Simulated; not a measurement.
**Calculated quadrupolar parameters for Ga₂Se₃ at a changed volume**

The cell is an entry of the Crystallography Open Database (COD), relaxed with PBE at fixed cell and then changed (volume scaled by 0.98, ions relaxed).

```cif
data_structure
_symmetry_space_group_name_H-M 'P 1'
_symmetry_Int_Tables_number 1
_cell_length_a 6.6646
_cell_length_b 6.6646
_cell_length_c 6.6153
_cell_angle_alpha 98.879
_cell_angle_beta 98.879
_cell_angle_gamma 120.489
_cell_volume 240.65
loop_
_atom_site_label
_atom_site_type_symbol
_atom_site_fract_x
_atom_site_fract_y
_atom_site_fract_z
_atom_site_occupancy
Ga1 Ga 0.21747 0.72341 0.99520 1
Ga2 Ga 0.72341 0.21747 0.49520 1
Ga3 Ga 0.58571 0.41509 0.99861 1
Ga4 Ga 0.41509 0.58571 0.49861 1
Se5 Se 0.62681 0.09645 0.10491 1
Se6 Se 0.09645 0.62681 0.60491 1
Se7 Se 0.24607 0.40348 0.11119 1
Se8 Se 0.40348 0.24607 0.61119 1
Se9 Se 0.95114 0.79397 0.14250 1
Se10 Se 0.79397 0.95114 0.64250 1
```

Atoms are numbered from 1 in the order listed; like atoms form one site, named after its first atom.

The numbers come from a DFT calculation (PBE, plane waves and PAW, scalar-relativistic, 420 eV cutoff, Γ-centred 8×8×7 k-points, Fermi–Dirac smearing 0.02 eV).

C_Q = eQV_zz/h, which is 24.18 MHz for Q = 1 b and V_zz = 10²¹ V/m²; η = (V_xx − V_yy)/V_zz.

69Ga: I = 3/2, Q = 171.0 mb. Quadrupole moments are those of Pyykkö's year-2017 table.

```csv
site,atoms (order as listed),first shell,"V_xx, V_yy, V_zz (10²¹ V/m²)",η,C_Q (MHz)
Ga1,"1, 2",4 Se at 2.36–2.47 Å,"1.40, 3.05, -4.45",0.37,-18.4
Ga3,"3, 4",4 Se at 2.35–2.46 Å,"2.13, 2.97, -5.10",0.16,-21.1
Se5,"5, 6",3 Ga at 2.46–2.47 Å,"7.76, 8.96, -16.72",0.07,–
Se7,"7, 8",3 Ga at 2.46 Å,"7.31, 7.91, -15.22",0.04,–
Se9,"9, 10","2 Ga at 2.35–2.36 Å, angle 101°","10.83, 22.8, -33.6",0.36,–
```

At Ga1 and Ga3 V_zz points along its shortest bond, to Se (within 4°) in each case. At Se5 and Se7 V_zz stands upright on the plane through its three neighbours (within 5°) in each case. At Se9 V_zz stands upright on the plane of its two bonds (within 1°).

Se has no stable isotope with a ground-state quadrupole moment in the table, so no C_Q is given.

The relaxation (3 steps) took 95 s of wall time (6 min of CPU time) and 2.5 GiB at its peak, on 4 threads of AMD EPYC 9R14 (Zen 4) (x86_64; 16 cores open to the job, memory cap 8.0 GiB, no GPU), a shared host with a load of 0.1 a core.
